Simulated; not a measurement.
# KYS₂, relaxation

The input file (plane waves):

```yaml
crystal:
  lattice:
    - [1.997348, 3.459506, 0.0]
    - [-1.997348, 3.459506, 0.0]
    - [-1.997348, 1.153165, 7.230057]
  atoms:
    - { symbol: K, position: [0.0, 0.0, 0.0] }
    - { symbol: "Y", position: [0.5, 0.0, 0.5] }
    - { symbol: S, position: [0.2345, 0.531, 0.7035] }
    - { symbol: S, position: [0.7655, 0.469, 0.2965] }
  symmetry: { detect: false }
kpoints:
  mp_grid: { grid: [6, 6, 6], shift: [0, 0, 0] }
magnetization:
  spin_polarized: false
scf:
  occupations: { method: fermi_dirac }
hamiltonian:
  pseudopotentials: { kind: paw }
  xc: pbe
basis:
  ecutwfc: 420
output:
  forces: true
  stress: true
  eigenvalues: true
relax:
  max_steps: 40
  cell: {}
```

Run with:

```bash
dft run input.yaml --threads 1 --pin off --max-ram 2560MiB --backend cpu --events-out ev --progress --plain --runs-dir out
```

Origin of the cell: a known structure type with other elements, at an estimated volume, so it need not be a known compound.

The smearing width isn't typed, so it takes its default of 0.1 eV.

The program first moved the atoms by about 0.01 Å at random, to leave a saddle point that the symmetry would hold.

Output (shortened):

```
SCF iter   1: F=—  HF=-7198.212063 eV  Δρ=6.78e-4  dr2=5.95e-4
SCF iter   2: F=—  HF=-7198.209858 eV  Δρ=3.03e-4  dr2=1.02e-4
SCF iter   3: F=—  HF=-7198.209917 eV  Δρ=9.97e-5  dr2=9.35e-6
SCF iter   4: F=—  HF=-7198.209987 eV  Δρ=4.40e-5  dr2=1.63e-6
SCF iter   5: F=-7198.209989 eV  HF=-7198.209989 eV  Δρ=8.58e-6  dr2=9.96e-8
SCF iter   6: F=-7198.209989 eV  HF=-7198.209989 eV  Δρ=2.30e-6  dr2=5.56e-9
relax step   1: F+E_penalty+E_count = -7198.209989 eV  Δ(F+E_penalty+E_count) = +0.000e0 eV  max|allowed force component| = 1.680e-1 eV/Å  Δτ_max = 0.0000 Å  P = +2.563 GPa  Ω = 99.917 Å³  (6 […]
relax step   2: F+E_penalty+E_count = -7198.224029 eV  Δ(F+E_penalty+E_count) = -1.404e-2 eV  max|allowed force component| = 3.923e-1 eV/Å  Δτ_max = 0.0293 Å  P = -1.277 GPa  Ω = 106.065 Å³ […]
relax step   3: F+E_penalty+E_count = -7198.242433 eV  Δ(F+E_penalty+E_count) = -1.840e-2 eV  max|allowed force component| = 9.490e-2 eV/Å  Δτ_max = 0.0558 Å  P = -0.204 GPa  Ω = 105.577 Å³ […]
relax step   4: F+E_penalty+E_count = -7198.245230 eV  Δ(F+E_penalty+E_count) = -2.796e-3 eV  max|allowed force component| = 6.770e-3 eV/Å  Δτ_max = 0.0143 Å  P = -0.041 GPa  Ω = 104.840 Å³ […]
relax step   5: F+E_penalty+E_count = -7198.245263 eV  Δ(F+E_penalty+E_count) = -3.336e-5 eV  max|allowed force component| = 2.290e-4 eV/Å  Δτ_max = 0.0015 Å  P = -0.001 GPa  Ω = 104.717 Å³ […]
relax step   6: F+E_penalty+E_count = -7198.245346 eV  Δ(F+E_penalty+E_count) = -8.308e-5 eV  max|allowed force component| = 2.305e-4 eV/Å  Δτ_max = 0.0000 Å  P = -0.001 GPa  Ω = 104.717 Å³  stress off target by 4.04e-3 GPa […]
WARN: the relaxation ended near the 12 symmetry operations of its rattled start. A stable structure does so, and so can a saddle point along a move or strain that wasn't checked. `relax.rando […]
SCF 6 converged in 5 iterations: F = -7198.245346 eV  dr2 = 1.62e-11
basis re-selected at this cell: Δ(F+E_penalty+E_count) = -8.308e-5 eV, ΔP = -0.000 GPa vs the last step (what re-selecting the basis moved, of the pressure what is left beyond the Pulay corre […]
SCF converged after 5 iterations
Free energy (F): -7198.245346 eV
Harris-Foulkes:  -7198.245346 eV  (|F-HF|=3.18e-11)
Internal energy: -7198.245344 eV  (E = F + TS)
E sigma→0 (E₀):  -7198.245345 eV
Entropy (-TS):   -0.000002 eV (-0.000 meV/atom)
Fermi energy:    6.621334 eV
--- Per-component energies (eV) ---
  E_band       = -231.018471
  E_kinetic    = 774.221723
  E_local      = -1494.499705  (includes V_loc(G=0)·N_el)
  E_nonlocal   = 118.459348
  E_hartree    = 502.352321
  E_xc         = -505.308916
  E_vxc        = -542.158499  (∫ρ·V_xc dr)
  E_paw        = -4807.659710  (= ΣΔE_a)
  E_vpaw       = -91.745942  (= ΣTr[D̂ρ^β])
  E_aug_tail   = 0.000003  (compensation charges beyond the density's cutoff)
  E_ewald      = -1785.810410
  E_smearing   = -0.000002  (= −TS)
  Σ components = -7198.245346   (vs F -7198.245346, Δ=0.00e0)
--- Forces (eV/Å), atoms counted from 1 ---
  atom   1  K      0.000011    -0.000125    -0.000230
  atom   2  Y     -0.000188    -0.000026    -0.000073
  atom   3  S      0.000148     0.000058     0.000117
  atom   4  S      0.000029     0.000093     0.000186
  max |Σ_I F_I| component: 4.96e-8 eV/Å
--- Stress (GPa, compression-positive) ---
       -0.000150       0.000556       0.000796
        0.000556       0.000116      -0.000172
        0.000796      -0.000172      -0.003853
  P = ⅓ Tr σ = -0.0013 GPa (-0.013 kbar)
--- Relaxed structure (5 steps of the walk, 5 accepted, 1 SCFs on fresh bases) ---
  F+E_penalty+E_count = -7198.245346 eV   max|allowed force component| = 2.305e-4 eV/Å   (the final SCF, on the basis selected at the relaxed cell)
  cell:  # Å, volume = 104.7174 Å³
    - [2.026496, 3.510007, -1.404e-5]
    - [-2.026533, 3.510028, 2.969e-5]
    - [-2.026600, 1.170029, 7.360908]
  atoms:
    - { symbol: K, position: [0.000646, 0.000226, 0.000468] }
    - { symbol: Y, position: [0.500642, 0.000208, 0.500457] }
    - { symbol: S, position: [0.234504, 0.532472, 0.702071] }
    - { symbol: S, position: [0.766753, 0.467969, 0.298836] }
```

Caveats: the displaced walk ended near the symmetry of the start; the program displaced the start to leave a saddle point.

It ran for 2.8 min on 1 thread of Intel(R) Xeon(R) Platinum 8259CL CPU @ 2.50GHz (Skylake/Cascade Lake), with other jobs on the host, peak memory 0.61 GiB, from the program's own first density.
